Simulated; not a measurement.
# Ta2O5: properties of a relaxed candidate, part 2 of 2

This session takes a relaxed cell of Ta2O5 and sets out to see whether it has a gap, which orbitals make up the states near it and how charge is shared, tighten the relaxation and compute its phonons.

DFT PBE, scalar-relativistic, plane waves, PAW.

### 4 Tight relaxation for the response runs, on the response runs' mesh and smearing

input.yaml

```yaml
crystal:
  lattice:
    - [6.6193811058, 2.89e-08, 0.0]
    - [-3.3096905779, 5.7325521805, 0.0]
    - [0.0, 0.0, 3.9013482]
  atoms:
    - { symbol: Ta, position: [0.3333333333, 0.6666666667, 0.5] }
    - { symbol: Ta, position: [0.6666666667, 0.3333333333, 0.5] }
    - { symbol: O, position: [0.3333333333, 0.6666666667, 0.0] }
    - { symbol: O, position: [0.0, 0.5, 0.5] }
    - { symbol: O, position: [0.5, 0.5, 0.5] }
    - { symbol: O, position: [0.5, 0.0, 0.5] }
    - { symbol: O, position: [0.6666666667, 0.3333333333, 0.0] }
basis:
  ecutwfc: 420
kpoints:
  mp_grid: { grid: [6, 6, 8] }
hamiltonian:
  xc: pbe
scf:
  occupations: { method: fixed }
output:
  forces: true
  stress: true
  eigenvalues: true
  write_density: true
  write_potential: true
  elf: true
  volumetric_format: npy
relax:
  adjacent_minimum: "off"
  f_tol: 0.001
  max_steps: 60
  cell: { stress_tol: 0.01 }
```

Started as:

```console
$ dft run input.yaml --threads 4 --pin off --max-ram 8192MiB --backend cpu --events-out ev --progress --plain --runs-dir out
```

Output, cut to the lines that bear on the results:

```text
Warning: RAYON_NUM_THREADS=4 ignored (pool sized by the plan → 4); use --threads N
[...]
Pseudopotentials: kind: paw
Pseudopotential: Ta, paw, valence charge 13, recommended cutoff 420 eV (normal), Ta.paw
Pseudopotential: O, paw, valence charge 6, recommended cutoff 420 eV (normal), O.paw
Functional definition: PBE
[...]
Crystal: 7 atoms, lattice volume = 148.040 Å³
Basis set: ecut = 420 eV, 2881 PW (Γ), exchange–correlation on 90×90×54 points (8 copies of the dense FFT grid, shifted against one another)
Bands: 35, of which v1, the nominal top of the filled ones, is band 28 counted from 1 (27 counted from 0)
Symmetry: 24 space group operations
Space group: P6/mmm (ITA 191), of the structure as read, at distance tolerance 5.3e-5 Å
k-points: 35 of 288
[...]
SCF iter   1: F=—  HF=-22708.731848 eV  |F-HF|=—  |Δ(HF+E_count)|=         —  Δρ=3.43e-3  dr2=1.23e-2  ethr=1.77e-3  ⟨swp⟩=4.5  Hψ=4503  notcnv=0  defer=166
[...]
WARN: The output density's exchange-correlation potential varies sharply where the density is thin. Do not read a vacuum level from v_tot or v_xc, or from such a field of the output density. On a cell that repeats whose density bears no net charge and no dipole along the vacuum's axis use [...]
--- Stress (GPa, compression-positive) ---
        0.002195      -0.000000       0.000000
        0.000000       0.002195       0.000000
        0.000000       0.000000       0.001583
  P = ⅓ Tr σ = 0.0020 GPa (0.020 kbar)
--- Band table (eV; the first three rows and the last of 35) ---
[...]
--- Relaxed structure (2 steps of the walk, 2 accepted, 1 SCFs on fresh bases) ---
  F+E_penalty+E_count = -22708.73384719 eV   max|allowed force component| = 9.252e-18 eV/Å   (the final SCF, on the basis selected at the relaxed cell)
  cell:  # Å, volume = 148.0246 Å³
    - [6.619330588607586, 2.888353639245302e-8, 0.0]
    - [-3.3096653193176695, 5.732508431339802, 0.0]
    - [0.0, 0.0, 3.900993518673424]
  atoms:
    - { symbol: Ta, position: [0.33333333333333337, 0.6666666666666666, 0.49999999999999983] }
    - { symbol: Ta, position: [0.6666666666666666, 0.3333333333333333, 0.49999999999999983] }
    - { symbol: O, position: [0.33333333333333337, 0.6666666666666666, 0.0] }
    - { symbol: O, position: [0.0, 0.5, 0.49999999999999983] }
    - { symbol: O, position: [0.5, 0.5, 0.49999999999999983] }
    - { symbol: O, position: [0.5, 4.1359030627651384e-25, 0.49999999999999983] }
    - { symbol: O, position: [0.6666666666666666, 0.3333333333333333, 0.0] }
```

Wall time 9.6 s (4 threads of Arm Neoverse V1, shared host); peak memory 0.54 GiB.

Step by step:

```csv
step,energy from step 1 (eV/cell),largest force component (eV/Å),pressure (GPa),volume (Å³)
1,0.0000,0.0000,-0.02,148.04
2,0.0000,0.0000,0.00,148.02
3,0.0000,0.0000,0.00,148.02
```

Step 1 is the start. Step 3 repeats the geometry before it on a plane-wave basis chosen anew for that cell, so its energy need not be comparable with the rows above.

|  | before | after | change |
| --- | --- | --- | --- |
| a (Å) | 6.619 | 6.619 | 0.0 % |
| b (Å) | 6.619 | 6.619 | 0.0 % |
| c (Å) | 3.901 | 3.901 | 0.0 % |
| volume (Å³/atom) | 21.15 | 21.15 | 0.0 % |
| shortest distance (Å) | 1.911 | 1.911 | 0.0 % |
| space group (0.01 Å) | P6/mmm | P6/mmm | same |

The run keeps the 24 symmetry operations of the start, so it could not have lowered the symmetry.

Density in a lattice plane of the grid's cell (edges 6.62 and 6.62 Å, at 0.500 of the third edge), which holds Ta and O.

Ten even steps from '0' (0.00 e/Å³) to '9' (7.70 e/Å³):
```
000000000147631000000000
000000000123210000000000
000000000111000000000000
000000001221000000000000
000000134542000000000000
000000355552000000000000
000002554541000000000000
122112555311222100000000
664112332113664100000013
973100000137973100000137
631000000146631123321146
100000000122211355521122
000000000000014545520000
000000000000025555300000
000000000000024543100000
000000000000012210000000
000000000000011100000000
000000000001232100000000
000000000013674100000000
000000000037973000000000
```
Columns run along the first of these edges and rows up along the second, over one cell in 24 and 20 even steps from the bottom left corner. Atoms in the plane (fractional): Ta at (0.33, 0.67), Ta at (0.67, 0.33), O at (1.00, 0.50), O at (0.50, 0.50), O at (0.50, 1.00).

ELF in the same plane.

Ten even steps from ' ' (0.00) to '@' (0.81):
```
            ::++%%@@@@####@@@@##++::            
            ::++##@@@@@@@@%%**==::              
            ..::--======--::..                  
              ::==++++==::                      
::::--::  ..==%%%%##%%%%==....::::::::        ..
++****==..--%%##::--%%%%::::++****==::      ..--
%%@@@@**::**##::  ++%%==--##@@%%##**::    ..==**
@@@@@@##--**%%######==++@@@@@@@@%%++..    --##@@
####@@##--++@@@@**--**@@####@@@@**::    ..++@@@@
::**@@##::::==--::##@@**::**@@##::--==::::##@@**
##@@@@++..    ::**@@@@####@@**--**@@@@++--##@@##
@@@@##--    ..++%%@@@@@@@@++==######%%**--##@@@@
%%**==..    ::**##%%@@##--==%%++  ::##**::**@@@@
++--..      ::==****++::::%%%%--::##%%--..==****
::..        ::::::::....==%%%%##%%%%==..  ::--::
                        ::==++++==::            
                    ..::--======--::..          
                ::==**%%@@@@@@@@##++::          
              ::++##@@@@####@@@@%%++::          
            ::==##@@@@**::**@@@@##==::          
```
Columns run along the first of these edges and rows up along the second, over one cell in 24 and 20 even steps from the bottom left corner. Atoms in the plane (fractional): Ta at (0.33, 0.67), Ta at (0.67, 0.33), O at (1.00, 0.50), O at (0.50, 0.50), O at (0.50, 1.00).

Both are smooth fields of the valence electrons: close to the nuclei they are not physical.

The highest ELF values outside the cores: 0.84 in the shell around O, 0.6 Å from O; 0.83 beside O, off the lines to its neighbours, 0.7 Å from O.

### 5 Force constants and dispersion

input.yaml

```yaml
crystal:
  lattice:
    - [6.6193305886, 2.89e-08, 0.0]
    - [-3.3096653193, 5.7325084313, 0.0]
    - [0.0, 0.0, 3.9009935187]
  atoms:
    - { symbol: Ta, position: [0.3333333333, 0.6666666667, 0.5] }
    - { symbol: Ta, position: [0.6666666667, 0.3333333333, 0.5] }
    - { symbol: O, position: [0.3333333333, 0.6666666667, 0.0] }
    - { symbol: O, position: [0.0, 0.5, 0.5] }
    - { symbol: O, position: [0.5, 0.5, 0.5] }
    - { symbol: O, position: [0.5, 0.0, 0.5] }
    - { symbol: O, position: [0.6666666667, 0.3333333333, 0.0] }
basis:
  ecutwfc: 420
kpoints:
  mp_grid: { grid: [6, 6, 8] }
hamiltonian:
  xc: pbe
scf:
  occupations: { method: fixed }
output:
  eigenvalues: true
phonons:
  method: dfpt
  dielectric: true
  rigid_motions: translations
  eigenvectors: true
  qmesh: [1, 1, 2]
  temperatures: { t_max: 1000, t_step: 100 }
  qpath:
    path:
      - [[0.0, 0.0, 0.0], [0.5, 0.0, 0.0], [0.33333333, 0.33333333, 0.0], [0.0, 0.0, 0.0], [0.0, 0.0, 0.5], [0.5, 0.0, 0.5], [0.33333333, 0.33333333, 0.5], [0.0, 0.0, 0.5]]
      - [[0.5, 0.0, 0.5], [0.5, 0.0, 0.0]]
      - [[0.33333333, 0.33333333, 0.5], [0.33333333, 0.33333333, 0.0]]
    npoints: 8
```

Started as:

```console
$ dft run input.yaml --threads 4 --pin off --max-ram 8192MiB --backend cpu --events-out ev --progress --plain --runs-dir out
```

Output, cut to the lines that bear on the results:

```text
Warning: phonons: the dynamical matrix that this run interpolates holds no multipole term above the dipole-dipole one, and a site of this crystal is no centre of inversion, so its interpolated transverse optical and acoustic branches and sound speeds can stay off near Gamma, and the [...]
Warning: RAYON_NUM_THREADS=4 ignored (pool sized by the plan → 4); use --threads N
[...]
Pseudopotentials: kind: paw
Pseudopotential: Ta, paw, valence charge 13, recommended cutoff 420 eV (normal), Ta.paw
Pseudopotential: O, paw, valence charge 6, recommended cutoff 420 eV (normal), O.paw
Functional definition: PBE
[...]
Crystal: 7 atoms, lattice volume = 148.025 Å³
Basis set: ecut = 420 eV, 2881 PW (Γ), exchange–correlation on 90×90×54 points (8 copies of the dense FFT grid, shifted against one another)
Bands: 35, of which v1, the nominal top of the filled ones, is band 28 counted from 1 (27 counted from 0)
Symmetry: 24 space group operations
k-points: 148 of 288 (irreducible under 1 space group operation, time reversal used)
[...]
        213.00      2             0.0000
        289.20      2            10.3430
        311.04      2             0.0000
        312.67      2             0.0000
        355.45      1             9.6688
        476.77      1             0.0000
        685.55      2           160.0905
        878.53      1           184.6032
        989.70      1             0.0000
--- Phonons (arbitrary-q DFPT): 2 irreducible q on the 1×1×2 mesh ---
  q = [0.0000, 0.0000, 0.0000] (star 1, of the zone-centre solve; hermiticity 2.93e-7, symmetrization 3.94e-7): -42.71 -42.71 -0.00 -0.00 0.00 36.08 60.52 64.60 213.00 213.00 289.20 289.20 311.04 311.04 312.67 312.67 476.77 534.95 685.55 685.55 989.70
[...]
  sum rule: each row above includes the acoustic sum rule's correction from the zone centre's row sums; it moved no ω² by more than (6.04 cm⁻¹)²
  mesh force constants: q→R imaginary residual 0.00e0; ASR residual 2.190e-3 → 0.000e0 eV/Å²; symmetrization residual 5.684e-14 eV/Å²
  interpolated dispersion: 76 rows × 21 modes
  density of states and harmonic sums: on the 11×11×16 q-mesh, interpolated from the force constants of a 1×1×2 supercell (with the dipole–dipole term)
  largest difference from the sums on the solved wave vectors: F 3.67e-1 eV, S 6.55e-4 and C_V 2.81e-4 eV/K
[...]
```

It took 5 min on 4 threads of Arm Neoverse V1, shared host; peak memory 3 GiB.

Frequencies at the path's corners, from the force constants of the 1×1×2 mesh (cm⁻¹):

```
point                                                                         frequencies
    M    48i 28 32 58 142 150 160 172 190 213 232 244 258 313 336 351 504 521 677 928 987
    K   48i 30 30 117 117 168 174 174 204 210 210 214 290 290 313 377 513 513 674 958 958
    A   18i 18i 22 22 56 232 233 233 276 276 278 288 288 378 414 414 594 661 661 931 1020
    L   57 76 141 142 145 171 185 204 266 268 271 279 279 392 410 417 611 629 658 964 995
    H  68 119 119 151 160 164 164 232 232 268 268 274 290 401 401 420 619 619 657 980 980
```

Phonon density of states in bins of 40 cm⁻¹:

| bin centre (cm⁻¹) | share of modes (%) |
| --- | --- |
| -40 | 0.5 |
| 0 | 0.8 |
| 40 | 4.3 |
| 80 | 9.2 |
| 120 | 9.5 |
| 160 | 8.8 |
| 200 | 8.6 |
| 240 | 7.7 |
| 280 | 12.4 |
| 320 | 2.7 |
| 360 | 4.9 |
| 400 | 6.7 |
| 440 | 0.0 |
| 480 | 0.4 |
| 520 | 2.2 |
| 560 | 2.1 |
| 600 | 2.8 |
| 640 | 2.6 |
| 680 | 4.2 |
| 720 | 0.0 |
| 760 | 0.0 |
| 800 | 0.0 |
| 840 | 0.0 |
| 880 | 0.0 |
| 920 | 2.2 |
| 960 | 2.9 |
| 1000 | 4.3 |
| 1040 | 0.0 |

With imaginary modes the harmonic sums leave part of the spectrum out, so they are not quoted.

### 6 Outcome

What follows sums up all 2 parts.

| quantity | value |
| --- | --- |
| gap | 2.49 eV, indirect on the path |
| Bader charges | Ta +2.92, O -1.17 to -1.16 e |
| highest frequency on the q mesh (Γ without the LO field) | 1020 cm⁻¹ |
| lowest mode on the q mesh | 43i cm⁻¹ at q = (0.000, 0.000, 0.000) |

**Reading.** It has a gap of 2.49 eV, with the valence top at A and the conduction bottom at Γ on the path. Of the projected weight, the top eV of the valence band is O 2p (98 %), and the lowest eV of the conduction band Ta 5d (91 %). Bader charges of up to 2.9 e point to polar bonding. A mode at q = (0.00, 0.00, 0.00) is imaginary (43i cm⁻¹); the crystal would distort at that wave vector. The q mesh is coarse, so values between its points are rough. These runs have no spin-orbit coupling; with Ta it would split and shift bands.
